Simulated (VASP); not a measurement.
# RbBr: molecular dynamics with a monitored distance, by stops when the distance exceeds

RbBr, Fm-3m (no. 225), 8 atoms in the cell. PBE, molecular dynamics; PAW potentials Rb_pv, Br (PBE set).

| Stops when the distance exceeds (Å) | Largest distance met (Å) | Steps run | Mean temperature (K) | Time (s) |
|---|---|---|---|---|
| 3.633 | 3.464 | 80 | 558 | 198 |
| 5.483 | 3.464 | 80 | 558 | 207 |

Limits: 240 fs of 8 atoms are too short for converged averages; the distance is that to the nearest periodic copy, which so small a cell caps.

## Input of the first row

INCAR:
```
SYSTEM = RbBr
ALGO     = Normal         ! electronic algorithm
ANDERSEN_PROB= 0.05         
EDIFF    = 1E-5           ! SCF threshold, eV
ENCUT    = 220            ! plane-wave cutoff, eV
GGA      = PE             ! functional
IBRION   = 0              ! ionic algorithm
ISIF     = 2              ! what is computed and relaxed
ISMEAR   = 0              ! smearing method
ISYM     = 0            
KPAR     = 2            
LASPH    = .True.         ! aspherical terms in the spheres
LCHARG   = .False.        ! write CHGCAR
LREAL    = Auto         
LWAVE    = .False.        ! write WAVECAR
MDALGO   = 1            
NELM     = 60             ! most SCF steps
NELMIN   = 4            
NSW      = 80             ! ionic steps
POTIM    = 3.0            ! step
PREC     = Normal         ! precision mode
RANDOM_SEED= 938005 0 0   
SIGMA    = 0.05           ! smearing width, eV
TEBEG    = 1000         
TEEND    = 1000         
VALUE_MAX= 3.633        
VALUE_MIN= 1.714         
```

KPOINTS:
```
k-points
0
Monkhorst-Pack
  2 2 2
```

ICONST:
```
R 1 8 7
```

POSCAR:
```
RbBr
1.0
    6.8540000000      0.0000000000      0.0000000000
    0.0000000000      6.8540000000      0.0000000000
    0.0000000000      0.0000000000      6.8540000000
Rb Br
4 4
Direct
    0.0000000000      0.0000000000      0.0000000000
    0.0000000000      0.5000000000      0.5000000000
    0.5000000000      0.0000000000      0.5000000000
    0.5000000000      0.5000000000      0.0000000000
    0.5000000000      0.0000000000      0.0000000000
    0.5000000000      0.5000000000      0.5000000000
    0.0000000000      0.0000000000      0.5000000000
    0.0000000000      0.5000000000      0.0000000000
```

Commands:
```
cat potpaw_PBE.64/Rb_pv/POTCAR potpaw_PBE.64/Br/POTCAR > POTCAR
mpirun -np 2 vasp_std > vasp.out
```

Changes of the last row against the first:
```
- VALUE_MAX = 3.633
+ VALUE_MAX = 5.483
```

VASP 6.6.1 took 198 s on 2 cores (AMD EPYC 9R45 (Zen 5)), a shared host.
